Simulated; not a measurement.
## Run, SiP2

Input file of the program:

```yaml
crystal:
  lattice:
    - [5.526515, -0.036898, -0.104402]
    - [-0.397671, 6.530469, 0.493102]
    - [-0.769581, -1.35694, 5.124552]
  atoms:
    - { symbol: P, position: [0.783077, 0.648533, 0.32552] }
    - { symbol: P, position: [0.08925, 0.930173, 0.266233] }
    - { symbol: P, position: [0.399974, 0.726363, 0.046726] }
    - { symbol: P, position: [0.829436, 0.276325, 0.372877] }
    - { symbol: P, position: [0.196197, 0.009707, 0.850847] }
    - { symbol: P, position: [0.407639, 0.392954, 0.262902] }
    - { symbol: P, position: [0.760111, 0.032257, 0.946555] }
    - { symbol: P, position: [0.015634, 0.363097, 0.943769] }
    - { symbol: Si, position: [0.168111, 0.559118, 0.600517] }
    - { symbol: Si, position: [0.487066, 0.305975, 0.782993] }
    - { symbol: Si, position: [0.473974, 0.853322, 0.541182] }
    - { symbol: Si, position: [0.762547, 0.642408, 0.796877] }
kpoints:
  mp_grid: { grid: [4, 3, 4], shift: [0.5, 0.5, 0.0] }
magnetization:
  spin_polarized: false
scf:
  occupations: { method: fermi_dirac }
  lower_state_search: "off"
  max_iter: 200
hamiltonian:
  pseudopotentials: { kind: paw }
  xc: pbe
basis:
  ecutwfc: 420
  fft_grid_basis: typed
output:
  forces: true
  stress: true
  eigenvalues: true
  populations: true
  elf: true
  write_potential: true
  volumetric_format: npy
  dos:
    e_range: [-12, 8]
    de: 0.05
    projected: { site_lists: { P: [P], Si: [Si] } }
checkpoint:
  read: saved_state
```

Command:

```sh
dft run input.yaml --threads 2 --pin off --max-ram 2560MiB --backend cpu --events-out ev --progress --plain --runs-dir out
```

The saved state is an earlier solution for the same cell, perhaps on another mesh. 

Parts of the output:

```
SCF iter   1: F=—  Δρ=4.39e-4  dr2=8.09e-5
SCF iter   2: F=—  Δρ=2.26e-4  dr2=2.19e-5
SCF iter   3: F=—  Δρ=1.22e-5  dr2=4.79e-7
SCF iter   4: F=-8581.3718 eV  Δρ=5.47e-6  dr2=6.95e-8
Free energy (F): -8581.3718 eV
Harris-Foulkes:  -8581.3718 eV  (|F-HF|=2.48e-8)
Internal energy: -8581.1822 eV  (E = F + TS)
E sigma→0 (E₀):  -8581.2770 eV
Entropy (-TS):   -0.1896 eV (-15.798 meV/atom)
Fermi energy:    9.8268 eV
--- Per-component energies (eV) ---
  E_band       = 202.9114
  E_kinetic    = 720.3885
  E_local      = -318.9821  (includes V_loc(G=0)·N_el)
  E_nonlocal   = 370.3008
  E_hartree    = 86.5458
  E_xc         = -713.4671
  E_vxc        = -674.9964  (∫ρ·V_xc dr)
  E_paw        = -6602.0135  (= ΣΔE_a)
  E_vpaw       = -66.8891  (= ΣTr[D̂ρ^β])
  E_aug_tail   = 0.0000  (compensation charges beyond the density's cutoff)
  E_ewald      = -2123.9547
  E_smearing   = -0.1896  (= −TS)
--- Forces (eV/Å), atoms counted from 1 ---
  atom   1  P      0.3234     0.2862     0.3454
  atom   2  P     -0.0127     0.3692     0.0866
  atom   3  P     -0.0937     0.3889     0.1662
  atom   4  P      0.2288    -0.4138    -0.1118
  atom   5  P     -0.1539    -0.0829     0.3355
  atom   6  P      0.1619     0.1279    -0.7633
  atom   7  P     -0.0489     0.1484    -0.2083
  atom   8  P     -0.1943    -0.2528     0.0045
  atom   9  Si     0.0272    -0.3815     0.0660
  atom  10  Si    -0.1107    -0.4314     0.0883
  atom  11  Si    -0.2192     0.4522    -0.3492
  atom  12  Si     0.0922    -0.2104     0.3402
--- Stress (GPa, compression-positive) ---
       -0.2980      -0.0908       0.8324
       -0.0908       0.4225       2.3021
        0.8324       2.3021       0.6825
  P = ⅓ Tr σ = 0.2690 GPa (2.690 kbar)
```

Origin: a disordered cell, so it need not be a known compound. Caveats: the k mesh is coarse if the cell is a metal.

Cost: the run behind this (12 atoms in its input) took 22 s on 2 threads (processor not recorded). The program was a development build.
